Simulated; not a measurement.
# V3MoSe8 (P-6m2) at 2 levels of theory

One geometry, relaxed with PBE; plane waves with PAW potentials, scalar-relativistic. Collinear spin, ending at -1.0 μB a primitive cell. Gaps are the least over mesh and band path; pressure is positive in compression.

Space group P-6m2 (No. 187). a = 3.335 Å, b = 3.335 Å, c = 29.611 Å, α = 90.00°, β = 90.00°, γ = 120.00°
| atom | site | symmetry | x | y | z |
| --- | --- | --- | --- | --- | --- |
| V | 1b | -6m2 | 0.0000 | 0.0000 | 0.5000 |
| V | 2g | 3m. | 0.0000 | 0.0000 | 0.2536 |
| Mo | 1a | -6m2 | 0.0000 | 0.0000 | 0.0000 |
| Se | 2h | 3m. | 0.3333 | 0.6667 | 0.0562 |
| Se | 2h | 3m. | 0.3333 | 0.6667 | 0.5540 |
| Se | 2i | 3m. | 0.6667 | 0.3333 | 0.1996 |
| Se | 2i | 3m. | 0.6667 | 0.3333 | 0.6924 |

```json
{"level": "PBE", "cutoff (eV)": "420", "k mesh": "12×12×2", "gap (eV)": "0.05", "pressure (GPa)": "0.0", "largest moment (μB)": "0.92"}
```

Question: What comes out on the same cell with r2SCAN?

Answer:
```csv
level,cutoff (eV),k mesh,gap (eV),pressure (GPa),largest moment (μB)
r2SCAN,500,12×12×2,0.34,-0.8,1.07
```

The state reached may not be the lowest one. The cell holds layers, chains or molecules and no dispersion correction was added, so their binding is poorly described.

The cell was found from a structure generator's guess, not taken from experiment.

Time and hardware: 3 of the runs behind this (inputs of 12 atoms) took 6.8 to 22 min of wall time each, on 4 threads of Intel Xeon at 2.5 GHz (Skylake/Cascade Lake). Among them: r2SCAN single point, 17 min; PBE cell relaxation, 22 min. Each time covers all that its run computed. The hosts were shared, so the times are rough. The program was a development build.
